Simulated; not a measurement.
Input for the program (plane-wave DFT, PAW):

```yaml
crystal:
  lattice:
    - [4.2682265293, 0.0, 0.0]
    - [-2.1341132647, 3.6963926035, 0.0]
    - [0.0, 0.0, 32.0]
  atoms:
    - { symbol: La, position: [0.0, 0.0, 0.4987573326] }
    - { symbol: Te, position: [0.3333333333, 0.6666666667, 0.5577400606] }
    - { symbol: Cl, position: [0.3333333333, 0.6666666667, 0.4435026068] }
  periodic: [true, true, false]
basis:
  ecutwfc: 420
kpoints:
  mp_grid: { grid: [9, 9, 1] }
  band_path:
    path:
      - [0, 0, 0]
      - [0.5, 0, 0]
      - [0.3333333333333, 0.3333333333333, 0]
      - [0, 0, 0]
    npoints: 8
hamiltonian:
  xc: pbe
  dispersion: d3bj
scf:
  occupations: { method: gaussian, width: 0.02 }
output:
  forces: true
  stress: true
  eigenvalues: true
  write_density: true
  write_potential: true
  elf: true
  volumetric_format: npy
efield:
  axis: 3
  amplitude: 0.35
```

Run as
```bash
dft run input.yaml --threads 2 --pin off --max-ram 4096MiB --backend cpu --events-out ev --progress --plain --runs-dir out
```

Method: DFT PBE+D3(BJ), scalar-relativistic, plane waves, PAW.

From the run's log, abridged (final results; tables in files aren't shown):

```
SCF 1 converged in 10 iterations: F = -14315.180158 eV  dr2 = 3.83e-8
efield: sawtooth ramp at fractional position 0.7819 (kept from the solve that this one continues, or follows in the run), width 0.4375; the density the first Hamiltonian is built on has a dipole p = 0.090 e·Å; `efield.dipole_correction` is off, so that where the cell repeats along the axis the dipole's images put a field D = 3.23e-2 V/Å through it; the planar-averaged density in the ramp window peaks in size at 1.8e-6 e/Å³
WARN: The output density's exchange-correlation potential varies sharply where the density is thin. Do not read a vacuum level from v_tot or v_xc, or from such a field of the output density. On a cell that repeats whose density bears no net charge and no dipole along the vacuum's axis use v_es (v_loc + v_h of the components); under efield.dipole_correction with no amplitude use v_es + v_field, which holds any external_charges[].barrier, or the levels of the report's work_function block, which leave it out; under a non-zero efield.amplitude the vacuum is tilted and has no level; on a cell that repeats and bears such a dipole with no correction it is tilted too, and efield.dipole_correction wi ...
SCF converged after 10 iterations
Free energy (F): -14315.180158 eV
Harris-Foulkes:  -14315.180158 eV  (|F-HF|=8.41e-9)
Internal energy: -14315.180158 eV  (E = F + TS)
E sigma→0 (E₀):  -14315.180158 eV
Fermi energy:    -4.999273 eV
Dipole field:    D = 0.032310 V/Å  (p = 0.090147 e·Å, saw-weighted)
Work function:   not extracted (applied field tilts the vacuum); planar V_es + V_field profile in the machine report
Levels:          The Fermi level and band energies are counted from a zero that moves with the ramp; work functions are not
--- Per-component energies (eV) ---
  E_band       = -777.585190
  E_kinetic    = 533.083542
  E_local      = -43509.235675  (includes V_loc(G=0)·N_el)
  E_nonlocal   = -185.064187
  E_hartree    = 21596.635468
  E_xc         = -370.581411
  E_vxc        = -373.364409  (∫ρ·V_xc dr)
  E_paw        = -10739.029365  (= ΣΔE_a)
  E_vpaw       = -441.784394  (= ΣTr[D̂ρ^β])
  E_aug_tail   = -0.000096  (compensation charges beyond the density's cutoff)
  E_efield     = -0.031552  (sawtooth field / dipole correction)
  E_vefield    = 5.496371  (∫n·V_field dr)
  E_ewald      = 18359.668147
  E_disp       = -0.625030  (pairwise vdW)
  E_smearing   =  0.000000  (= −TS)
--- Forces (eV/Å), atoms counted from 1 ---
  atom   1  La     0.00000000     0.00000000     0.17067685
  atom   2  Te     0.00000000     0.00000000    -0.04948345
  atom   3  Cl     0.00000000     0.00000000    -0.12109707
--- 2D stress c σ (N/m, compression-positive) ---
       -0.020406       0.000000       0.000000
        0.000000      -0.020406       0.000000
        0.000000       0.000000       0.000000
  P = ½ c Tr σ = -0.0204 N/m
--- Band table (eV; the first three rows of 12) ---
  k-point 0: bands = ["-40.5008", "-40.5008", "-40.4891", "-40.4891", "-40.4875", "-37.9702", "-22.1456", "-21.5490", "-21.5490", "-20.6166", "-14.8807", "-9.6677", "-9.2538", "-9.2538", "-6.5855", "-5.8192", "-5.8192", "-3.8386", "-3.2542", "-3.2542", "-3.1801"]
  k-point 1: bands = ["-40.5011", "-40.5007", "-40.4892", "-40.4891", "-40.4874", "-37.9661", "-22.1237", "-21.6343", "-21.5604", "-20.5828", "-14.8441", "-9.6268", "-9.3253", "-9.2581", "-6.5671", "-6.0386", "-5.8304", "-3.7755", "-3.2768", "-3.2729", "-3.2119"]
  k-point 2: bands = ["-40.5019", "-40.5004", "-40.4893", "-40.4889", "-40.4871", "-37.9556", "-22.1025", "-21.7737", "-21.5890", "-20.5402", "-14.7498", "-9.5982", "-9.4279", "-9.2744", "-6.7648", "-6.1957", "-5.8552", "-3.9410", "-3.3252", "-3.2672", "-3.2356"]
```

The run converged.

It took 15 s on 2 threads of Intel(R) Xeon(R) Platinum 8375C CPU @ 2.90GHz (Ice Lake) (shared host), peak memory 0.77 GiB.

Spin-orbit coupling is left out, which matters for the bands of heavy elements. Empty f levels come out too low without a Hubbard U and can form the conduction band's edge or flat bands above it. The sheet is a generated trial structure of the 1H type, which may not exist.
